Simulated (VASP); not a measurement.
## TiTe: relaxation of cell and atoms with PBE

TiTe:

```
Ti Te
1.0
     0.00000    3.05007    3.05007
     3.05007    0.00000    3.05007
     3.05007    3.05007    0.00000
Ti Te
1 1
Direct
  0.50000 0.50000 0.50000
  0.00000 0.00000 0.00000
```

The cell comes from a database or a generator and needn't be the stable form of this composition.

```json
{"Program": "VASP 6.6.1", "Task": "relaxation of cell and atoms", "Functional": "PBE", "Potentials or basis": "VASP PAW PBE potentials, release 64 (Ti_sv, Te)", "Cutoff": "600 eV", "k mesh": "6 × 6 × 6", "Occupations": "fermi-dirac, width 0.05 eV", "Spin": "no spin polarisation", "Further INCAR settings": "ALGO = Fast; EDIFF = 1e-07; IBRION = 2; EDIFFG = -0.02; NSW = 40; ISIF = 3"}
```

* Relaxed volume: 22.60 Å³/atom
* Relaxed cell: a = 3.998 Å, b = 3.998 Å, c = 3.998 Å, α = 60.00°, β = 60.00°, γ = 60.00°
* Space group after relaxing (to 0.05 Å): Fm-3m (No. 225)
* Energy gained by relaxing: 238.4 meV/atom
* Ionic steps: 3
* Pressure after relaxing: 0.0 GPa

Step by step:
| step | energy change (eV) | largest force (eV/Å) | pressure (GPa) | volume (Å³) |
| --- | --- | --- | --- | --- |
| 1 | 0.0000 | 0.0000 | -10.59 | 56.75 |
| 2 | -0.4345 | 0.0000 | 5.10 | 42.70 |
| 3 | -0.4769 | 0.0000 | 0.03 | 45.19 |

Final structure:
```
Ti Te
1.0
     0.00000    2.82715    2.82715
     2.82715    0.00000    2.82715
     2.82715    2.82715    0.00000
Ti Te
1 1
Direct
  0.50000 0.50000 0.50000
  0.00000 0.00000 0.00000
```

Levels at points of the mesh, in eV from the Fermi level:
| k point | band 5 | band 6 | band 7 | band 8 | band 9 | band 10 | band 11 | band 12 | band 13 |
| --- | --- | --- | --- | --- | --- | --- | --- | --- | --- |
| (0.00, 0.00, 0.00) | -13.74 | -1.33 | -1.33 | -1.33 | -0.75 | -0.75 | -0.75 | -0.47 | -0.47 |
| (0.50, 0.00, 0.00) | -12.24 | -6.85 | -3.78 | -3.78 | 0.36 | 0.36 | 0.63 | 2.32 | 3.46 |
| (0.50, 0.50, 0.00) | -12.16 | -5.92 | -3.29 | -3.29 | -2.00 | 0.04 | 0.73 | 0.73 | 0.84 |

It took 110 s on 1 thread of Intel(R) Xeon(R) 6975P-C (Granite Rapids) (shared host), peak memory 0.22 GiB.

Caveat: the volume moved by over 15 % at a fixed basis, so the end points are rough; the bands computed are all filled at some k points, so no gap is given. Spin-orbit coupling is left out, which matters for the levels of Te.
